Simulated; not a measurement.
## Settings compared: LaAu

The input file (plane waves):

```yaml
crystal:
  lattice:
    - [0.0, 2.853429, 2.853429]
    - [2.853429, 0.0, 2.853429]
    - [2.853429, 2.853429, 0.0]
  atoms:
    - { symbol: Au, position: [0.5, 0.5, 0.5] }
    - { symbol: La, position: [0.0, 0.0, 0.0] }
  symmetry: { tolerance: 0.0003 }
kpoints:
  mp_grid: { grid: [6, 6, 6], shift: [0, 0, 0] }
magnetization:
  spin_polarized: false
scf:
  occupations: { method: fermi_dirac }
hamiltonian:
  pseudopotentials: { kind: paw }
  xc: pbe
basis:
  ecutwfc: 420
output:
  forces: true
  stress: true
  eigenvalues: true
  write_density: true
  write_potential: true
  elf: true
  volumetric_format: npy
```

The command:

```bash
dft run input.yaml --threads 1 --pin off --max-ram 2560MiB --backend cpu --events-out ev --progress --plain --runs-dir out
```

Origin of the cell: a known structure type with other elements, at an estimated volume, so it need not be a known compound.

The smearing width isn't typed, so it takes its default of 0.1 eV.

Output of this run (shortened):

```
Pseudopotentials: kind: paw
Pseudopotential: Au, paw, valence charge 19, recommended cutoff 420 eV (normal), Au.paw
Pseudopotential: La, paw, valence charge 11, recommended cutoff 420 eV (normal), La.paw
Functional definition: PBE
  exchange = pbe_x(kappa = kappa, mu = beta*pi^2/3)
  correlation = pbe_c(beta = beta)
Crystal: 2 atoms, lattice volume = 46.466 Å³
Basis set: ecut = 420 eV, 893 PW (Γ), exchange–correlation on 54×54×54 points (8 copies of the dense FFT grid, shifted against one another)
Bands: 19, of which v1, the nominal top of the filled ones, is band 15 counted from 1 (14 counted from 0)
Symmetry: 48 space group operations
Space group: Fm-3m (ITA 225), of the structure as read, at distance tolerance 1.1e-3 Å
k-points: 16 of 216
[… 4 lines left out …]
Initial density: superposition of atomic densities (neutral atoms: chi_scale 0, normalization atom), corrected by the library's trained network
Functional: x = pbe(κ = 0.804, μ = 0.219515), c = pbe(β = 0.066725)
SCF iter   1: F=—  HF=-19399.892345 eV  Δρ=2.79e-3  dr2=4.57e-3
SCF iter   2: F=—  HF=-19399.892467 eV  Δρ=1.85e-3  dr2=1.88e-3
SCF iter   3: F=—  HF=-19399.892204 eV  Δρ=4.23e-4  dr2=1.25e-4
SCF iter   4: F=—  HF=-19399.892197 eV  Δρ=1.64e-4  dr2=9.17e-6
SCF iter   5: F=—  HF=-19399.892203 eV  Δρ=3.82e-5  dr2=6.58e-7
SCF iter   6: F=-19399.892203 eV  HF=-19399.892203 eV  Δρ=7.78e-6  dr2=1.91e-8
SCF 1 converged in 6 iterations: F = -19399.892203 eV  dr2 = 1.91e-8
SCF converged after 6 iterations
Free energy (F): -19399.892203 eV
Harris-Foulkes:  -19399.892203 eV  (|F-HF|=1.70e-8)
Internal energy: -19399.820782 eV  (E = F + TS)
E sigma→0 (E₀):  -19399.856493 eV
Entropy (-TS):   -0.071422 eV (-35.711 meV/atom)
Fermi energy:    17.370263 eV
--- Per-component energies (eV) ---
  E_band       = -284.006765
  E_kinetic    = 809.516147
  E_local      = -2630.061523  (includes V_loc(G=0)·N_el)
  E_nonlocal   = 166.042201
  E_hartree    = 1112.842975
  E_xc         = -372.882318
  E_vxc        = -430.203350  (∫ρ·V_xc dr)
  E_paw        = -15122.572448  (= ΣΔE_a)
  E_vpaw       = -424.988255  (= ΣTr[D̂ρ^β])
  E_aug_tail   = 0.001467  (compensation charges beyond the density's cutoff)
  E_ewald      = -3362.707283
  E_smearing   = -0.071422  (= −TS)
  Σ components = -19399.892203   (vs F -19399.892203, Δ=0.00e0)
--- Forces (eV/Å), atoms counted from 1 ---
  atom   1  Au     0.000000     0.000000     0.000000
  atom   2  La    -0.000000     0.000000     0.000000
  max |Σ_I F_I| component: 0.0 eV/Å
--- Stress (GPa, compression-positive) ---
       27.527369      -0.000000      -0.000000
       -0.000000      27.527369      -0.000000
        0.000000       0.000000      27.527369
  P = ⅓ Tr σ = 27.5274 GPa (275.274 kbar)
```

The same input was run again with these changes:

1. `hamiltonian.hubbard` default → { sites: [{ species: La, l: f, u_eff: 6.0 }], double_counting: fll }; `kpoints.mp_grid.grid` [6, 6, 6] → [2, 2, 2]
2. `kpoints.mp_grid.grid` [6, 6, 6] → [8, 8, 8]; `basis.ecutwfc` 420 → "500 eV"
3. `kpoints.mp_grid.grid` [6, 6, 6] → [2, 2, 2]; `scf.mixing.algorithm` default → msr1; `scf.mixing.beta` default → 0.05
4. `hamiltonian.xc` pbe → revpbe; `magnetization` { spin_polarized: false } → { spin_polarized: true } (starts: small); typed moments: Au1 0.2, La2 0.2

```tsv
run	end	SCF iterations	P (GPa)	max force component (eV/Å)	moment (μB)	ΔE(σ→0) (meV/atom)
base	converged	6	27.53	0.000	–	0
1	converged	10	29.72	0.000	–	–
2	converged	6	27.35	0.000	–	-3.78
3	converged	8	26.33	0.000	–	-307.70
4	converged	13	29.30	0.000	0.00	–
```

Energies are compared only where functional, datasets, charge and starting cell are the same.

Not properties of the system: run 1 (too coarse or loose: `kpoints.mp_grid.grid` = [2, 2, 2]), run 3 (too coarse or loose: `kpoints.mp_grid.grid` = [2, 2, 2]).

Caveats of the base run: no spin-orbit coupling, though heavy elements are present; the given cell is far from equilibrium, with atoms too close or a volume far off; the k mesh is coarse if the cell is a metal.

Run 4: a starting moment was lost; forces of this functional can be a tenth off on datasets made under PBE.

The base run ran for 1.7 s on 1 thread of Arm Neoverse V1, with other jobs on the host, peak memory 0.3 GiB, from the program's own first density.
